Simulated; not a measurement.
From polytype energies to a stacking fault: MgSe

The calculation used an electronic-structure code, DFT PBE, scalar-relativistic, plane waves, PAW. All cells share a 420 eV cutoff and Γ-centred k meshes spaced at most about 0.3 Å⁻¹ (2π included). No spin polarisation.

Temperature and zero-point effects are left out.

```json
{"form": "zinc blende", "space group": "F-43m (No. 216)", "cell": "a = 5.995 Å", "V (Å³/atom)": "26.93", "gap on mesh (eV)": "2.54", "source": "Materials Project"}
{"form": "wurtzite", "space group": "P6_3mc (No. 186)", "cell": "a = 4.258 Å, c = 6.863 Å", "V (Å³/atom)": "26.93", "gap on mesh (eV)": "2.55", "source": "Materials Project"}
```

Q: Which stacking is lower, and by how much per atom?

A: The wurtzite form, by 5.0 meV/atom. The wurtzite cell has c/a = 1.612, below the ideal 1.633.

Q: Estimate the energy of the basal fault I1, the one with a single cubic-stacked layer, in the wurtzite form, counting only the coupling of neighbouring layers.

A: Give each double layer a label, c where its two neighbours sit on different positions and h where they sit on the same. The zinc blende form is all c and the wurtzite form all h, so turning one layer from h to c costs the energy difference per pair of atoms: 5.0 × 2 = 10.0 meV. The I1 fault holds one c layer; the I2 fault holds two. One pair of atoms covers A = (√3/2)·a² with a = 4.258 Å, so A = 15.702 Å². Then γ = 1 × 10.0 meV / 15.702 Å² = 0.64 meV/Å², and with 1 meV/Å² = 16.022 mJ/m² that is 10 mJ/m². I2 costs about twice that. Couplings to farther layers and the strain of holding the other stacking on the host's lattice are left out.

Kohn–Sham gaps at this level usually fall short of measured ones.

Wurtzite and zinc blende MgSe are nearly degenerate, with equal volumes and almost equal gaps, because both keep the same tetrahedral Mg–Se bonding and differ only from the third neighbour shell outwards. The small preference for wurtzite fits the strongly polar bond: hexagonal stacking brings unlike ions of adjacent double layers closer together, a gain in electrostatic attraction that outweighs the steric cost of the eclipsed arrangement. The c/a ratio below ideal is the usual companion of this preference.

The low I1 energy follows directly from this near-degeneracy and suggests that basal faults cost little in wurtzite crystals, though their actual density would also depend on growth kinetics. In a zinc blende host the same layer counting changes sign, so hexagonal faults there should lower the energy, and that form is probably prone to faulting. The ordering concerns the two tetrahedral stackings only and doesn't make wurtzite the ground state of MgSe, since rock salt, the familiar bulk form, is not among the structures compared.
